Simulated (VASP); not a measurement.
TiSe:

```
Ti Se
1.0
     3.40340    0.00000    0.00000
     0.00000    3.40340    0.00000
     0.00000    0.00000    3.40340
Ti Se
1 1
Direct
  0.00000 0.00000 0.00000
  0.50000 0.50000 0.50000
```

The cell comes from a database or a generator and needn't be the stable form of this composition.

Base run:

```yaml
Program: VASP 6.6.1
Functional: PBE
Potentials_or_basis: VASP PAW PBE potentials, release 64 (Ti_sv, Se)
Cutoff: 520 eV
k_mesh: 6 × 6 × 6
Occupations: gaussian, width 0.05 eV
Spin: collinear spin, random start
Starting_moments: "[-0.75, 0.0] μB"
```

Its results: band gap on the k mesh none (metal or under the smearing width); pressure -14.0 GPa; net moment 0.00 μB per cell.

Problem. The run is repeated on the same cell with these changes: moments at the start from [-0.75, 0.0] to [0.13, 0.0]; hubbard terms from none to Ti d U = 3 eV. What comes out?

Solution. Band gap on the k mesh none (metal or under the smearing width); pressure -11.3 GPa; net moment 0.11 μB per cell; site moments Ti +0.09; Se +0.00 μB.

Wall times with 2 atoms in the input: PBE single point, 68 s; PBE+U single point, 72 s. They ran on one MPI rank of AMD EPYC 9R45 (Zen 5). Launch command: `mpirun -np 1 vasp_std > vasp.out`. This isn't a like-for-like benchmark. The hosts were shared with other jobs, which can slow a run.
